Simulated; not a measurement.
# FeO: the cost of one run

Program: an electronic-structure code. Level of theory: reference: DFT PBE, plane waves, PAW, scalar-relativistic, collinear spin. These are calculated values, not measurements.

### 1 Starting point

Symmetry: F-43m, No. 216, cubic system. The conventional cell has a = 4.652 Å, b = 4.652 Å, c = 4.652 Å, α = 90.00°, β = 90.00°, γ = 90.00°. Fe (site symmetry -43m) is surrounded by 4 O at 2.01 Å. Around O (site symmetry -43m) lie 4 Fe at 2.01 Å.

Structure file:

```xyz
2
Lattice="0.0000 2.3258 2.3258 2.3258 0.0000 2.3258 2.3258 2.3258 0.0000" Properties=species:S:1:pos:R:3 pbc="T T T"
Fe    0.0000    0.0000    0.0000
O     1.1629    1.1629    1.1629
```

### 2 Baseline

input.yaml reads:

```yaml
crystal:
  lattice:
    - [0.0, 2.32581608, 2.32581608]
    - [2.32581608, 0.0, 2.32581608]
    - [2.32581608, 2.32581608, 0.0]
  atoms:
    - { symbol: Fe, position: [0.0, 0.0, 0.0], spin: 3.3 }
    - { symbol: O, position: [0.25, 0.25, 0.25], spin: 0.3 }
kpoints:
  mp_grid: { grid: [7, 7, 7], shift: [0, 0, 0] }
magnetization:
  spin_polarized: true
scf:
  occupations: { method: fermi_dirac }
hamiltonian:
  pseudopotentials: { kind: paw }
  xc: pbe
basis:
  ecutwfc: 420
output:
  forces: true
  stress: true
  eigenvalues: true
  write_density: true
  write_potential: true
  elf: true
  volumetric_format: npy
relax:
  max_steps: 40
  cell: {}
```

The run is started by

```console
dft run input.yaml --threads 1 --pin off --max-ram 2560MiB --backend cpu --events-out ev --progress --plain --runs-dir out
```

Q: Estimate wall time and peak memory on 1 thread of Intel Xeon Platinum 8488C (Sapphire Rapids), shared host.

About 32 s, with a peak of 0.37 GiB.
